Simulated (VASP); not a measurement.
**From VASP inputs to the unnamed code: InAs (distorted rocksalt)**

INCAR

```
GGA = CA
NELM = 120
LCHARG = .FALSE.
PREC = Accurate
IBRION = -1
ISMEAR = -1
NSW = 0
ISIF = 2
SIGMA = 0.02
LASPH = .TRUE.
LREAL = .FALSE.
ENCUT = 520
EDIFF = 1E-7
LWAVE = .FALSE.
NBANDS = 16
```

KPOINTS

```
KPOINTS created by Atomic Simulation Environment
0
Gamma
6 6 6
0 0 0
```

POSCAR

```
In As
 1.0000000000000000
    -0.0865000000000000    2.7549000000000001    2.7467000000000001
     2.8828999999999998   -0.0760000000000000    2.7363000000000000
     2.8628000000000000    2.7244000000000002   -0.0559000000000000
 In  As
   1   1
Cartesian
 -0.0526459300000000  2.7409981299999999  2.7411660200000001
  2.7958552599999997  2.7639016900000004  2.6812961999999998
```

VASP ran with the recommended LDA PAW datasets (18 valence electrons in the cell).

Q: Write an unnamed-code input for this cell and level of theory.

A: 

```yaml
crystal:
  lattice:
    - [-0.0865, 2.7549, 2.7467]
    - [2.8829, -0.076, 2.7363]
    - [2.8628, 2.7244, -0.0559]
  atoms:
    - { symbol: In, position: [0.9909, 0.0072, 0.0043] }
    - { symbol: As, position: [0.5109, 0.4775, 0.5112] }
kpoints:
  mp_grid: { grid: [6, 6, 6] }
hamiltonian:
  xc: lda
scf:
  occupations: { method: fermi_dirac, width: 0.02 }
  n_extra_bands: 4
output:
  forces: true
  stress: true
  eigenvalues: true
```

Other inputs would serve too.

```json
{"": "gap between bands v and c on the k mesh", "VASP": "-2.63 eV (bands overlap: a metal)", "unnamed code": "-2.62 eV (bands overlap: a metal)"}
{"": "least direct gap on the k mesh", "VASP": "0.20 eV", "unnamed code": "0.20 eV"}
{"": "pressure", "VASP": "-0.6 GPa", "unnamed code": "-0.8 GPa"}
{"": "largest force", "VASP": "0.31 eV/Å", "unnamed code": "0.30 eV/Å"}
```

The two codes use different PAW datasets and cutoffs. VASP's cell holds 18 valence electrons and the unnamed code's 28. LDA means the Perdew–Zunger form with relativistic exchange in VASP and the Perdew–Wang form in the unnamed code. The unnamed code's stress includes a Pulay correction; VASP's doesn't.

Cost: the LDA single point behind this (2 atoms in its input) took 32 s on one MPI rank of Intel Xeon 6975P-C. The command was `mpirun -np 1 vasp_std`. The host was shared with other jobs.
